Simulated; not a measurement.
CoReB, a strained cell with displaced atoms

```xyz
12
Lattice="5.8640 0.0133 0.0819 0.0076 3.2320 0.0084 0.0950 0.0171 6.6046" Properties=species:S:1:pos:R:3 pbc="T T T"
Re    0.0682    0.8213    1.2061
Re    2.7879    2.3218    4.5628
Re    3.1130    0.9366    2.0751
Re    5.7587    2.4585    5.4359
Co    0.7938    0.8460    3.7349
Co    1.9323    2.4234    0.3147
Co    3.7966    0.7346    6.2294
Co    5.0795    2.3661    2.9845
B     4.4890    0.7792    4.2638
B     4.3643    2.3590    0.8932
B     1.6196    0.7995    5.9753
B     1.2916    2.4932    2.5419
```

The numbers come from plane-wave PAW DFT: r2SCAN, no spin polarisation, 500 eV, 3×6×3 (shifted by 0.5, 0.5, 0.5 steps) k points, fermi-dirac occupations (width 0.1 eV). Nothing was relaxed.

Electronic structure: It is a metal, with about 9.8 states/eV a cell as the mean within 0.25 eV of the Fermi level, mostly Co d (48 %) and Re d (46 %).
Forces: The largest is on Re2: 2.45 eV/Å, components (-0.28, 0.94, -2.25). It makes 103° with the line to a nearest neighbour, B9 at 2.32 Å.
Charges: Bader charges in e: Co -0.08 to +0.05, Re +0.41 to +0.52, B -0.53 to -0.36. In the mean Re gives up most and B takes most.
Stress: The pressure is -15.0 GPa (compression positive), so with the atoms held at these fractions the cell would first shrink; the forces are large, so a full relaxation may end otherwise. The principal stresses -24.6, -11.5, -9.0 GPa differ, so its shape would change too.
Formation energy: -0.07 eV an atom against the elements' usual phases (free molecules for gases, crystals otherwise, with no correction for O₂ or N₂), so it is bound against them; other compounds may still compete. Relaxing would lower it.

Origin: a strained cell with displaced atoms, so it need not be a known compound. Caveats: no spin polarisation, so a magnetic state may lie lower; the k mesh is coarse if the cell is a metal; atoms or cell far from equilibrium.

Run time: the run behind this (12 atoms in its input) took 2.2 min of wall time on 2 threads (processor not recorded). The program was a development build.
